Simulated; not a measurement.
Computed with DFT PBE, scalar-relativistic, plane waves, PAW. Settings: cutoff 420 eV, Γ-centred meshes spaced at most about 0.3 Å⁻¹, and about 0.25 Å⁻¹ or finer for metals (2π included), Gaussian smearing. No spin polarisation.

All energies are static (0 K, no zero-point motion).

Two forms of Al3Si2F were relaxed alike.

1.

```yaml
crystal:
  lattice:
    - [2.83925, 0.00000, 0.00000]
    - [0.00000, 3.83809, 0.00000]
    - [0.00000, 0.00000, 9.30240]
  atoms:
    - { symbol: Al, position: [0.50000, 0.00000, 0.98083] }
    - { symbol: Al, position: [0.50000, 0.00000, 0.26412] }
    - { symbol: Al, position: [0.50000, 0.50000, 0.62372] }
    - { symbol: Si, position: [0.00000, 0.50000, 0.86341] }
    - { symbol: Si, position: [0.00000, 0.00000, 0.50469] }
    - { symbol: F, position: [0.50000, 0.50000, 0.26322] }
```

2.

```yaml
crystal:
  lattice:
    - [6.65097, -2.98060, 0.00000]
    - [6.65097, 2.98060, 0.00000]
    - [0.00000, 0.00000, 5.63928]
  atoms:
    - { symbol: Al, position: [0.73198, 0.73198, 0.50000] }
    - { symbol: Al, position: [0.26802, 0.26802, 0.50000] }
    - { symbol: Al, position: [0.00000, 0.00000, 0.00000] }
    - { symbol: Al, position: [0.73198, 0.73198, 0.00000] }
    - { symbol: Al, position: [0.26802, 0.26802, 0.00000] }
    - { symbol: Al, position: [0.00000, 0.00000, 0.50000] }
    - { symbol: Si, position: [0.92674, 0.35364, 0.75000] }
    - { symbol: Si, position: [0.35364, 0.92674, 0.25000] }
    - { symbol: Si, position: [0.64636, 0.07326, 0.75000] }
    - { symbol: Si, position: [0.07326, 0.64636, 0.25000] }
    - { symbol: F, position: [0.20986, 0.79014, 0.75000] }
    - { symbol: F, position: [0.79014, 0.20986, 0.25000] }
```

**Question.** Which would you expect to be lower, and how large is the difference?

**Answer.** Cell 2 is lower, by 37 meV/atom. Cell 1 has space group Pmm2 (No. 25), 16.9 Å³/atom and no gap on its mesh; cell 2 has space group Cmcm (No. 63), 18.6 Å³/atom and no gap. The lower one is the more open, so pressure narrows the difference. In cell 1, around Al on its first site lie 4 Si at 2.63 Å, 1 Al at 2.64 Å, 2 Al at 2.84 Å and 2 F at 3.25 Å; around Si on its first site lie 6 Al at 2.63–2.64 Å and 2 Si at 2.84 Å; F has 2 Al at 1.92 Å, 2 F at 2.84 Å, 7 Al at 3.25–3.43 Å and 4 Si at 3.28 Å; 3 more sites not described. In cell 2, around Al on a site of symmetry 2 lie 4 Si at 2.53–2.55 Å, 2 Al at 2.82 Å and 2 Al at 3.02 Å; Si has 6 Al at 2.53–2.66 Å; around F lie 2 Al at 1.88 Å; 1 more site not described. Both come from invented guesses. The lowest form computed isn't among them: it has space group C2/c (No. 15), 18.9 Å³/atom and lies 4 meV/atom below the best shown.

The zero gap of Pmm2, Cmcm may come from the functional, which often closes small gaps. Cells relaxed within their symmetry can be saddle points. Some types were kept out of the candidates beforehand, so the set may lack a known form.
